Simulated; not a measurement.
**What DFT gives for InSe**

```
CELL_PARAMETERS angstrom
4.59398 0.00000 0.00000
0.00000 11.00612 0.00000
0.00000 0.00000 4.07481
ATOMIC_POSITIONS crystal
In 0.12500 0.12100 0.25000
In 0.87500 0.87900 0.75000
In 0.62500 0.37900 0.75000
In 0.37500 0.62100 0.25000
Se 0.50500 0.85500 0.25000
Se 0.49500 0.14500 0.75000
Se 0.00500 0.64500 0.75000
Se 0.99500 0.35500 0.25000
```

The numbers come from plane-wave PAW DFT: PBE, no spin polarisation, 420 eV, 7×3×8 Γ-centred k points, fermi-dirac occupations (width 0.0407 eV). Nothing was relaxed.

Contacts: In–Se at 2.64 Å: least valence density 0.39 e/Å³ and ELF 0.36 there. These are pseudo-fields; inside the PAW spheres they differ from the all-electron ones.
Formation energy: -0.23 eV an atom against the elements' usual phases (free molecules for gases, crystals otherwise, with no correction for O₂ or N₂), so it is bound against them; other compounds may still compete. Relaxing would lower it.
Forces: The largest is on In1 (and as large on other atoms): 0.95 eV/Å, components (-0.50, -0.81, 0.00). It makes 135° with the line to a nearest neighbour, Se8 at 2.64 Å, pointing away from it.
Stress: The pressure is 4.3 GPa (compression positive), so with the atoms held at these fractions the cell would first expand; the forces are large, so a full relaxation may end otherwise. The principal stresses 3.0, 4.8, 5.2 GPa differ, so its shape would change too.
At the Fermi level: It is a metal, with about 4.8 states/eV a cell as the mean within 0.25 eV of the Fermi level, mostly Se p (46 %), In s (25 %) and In p (25 %).
Charges: Bader charges in e: In +0.74, Se -0.74. In the mean In gives up most and Se takes most.

Origin: a known structure type with other elements, at an estimated volume, so it need not be a known compound. Caveats: many states at the Fermi level without spin polarisation, so a magnetic state may lie lower.

The run behind this (8 atoms in its input) took 2 min on one thread (processor not recorded). The program was a development build.
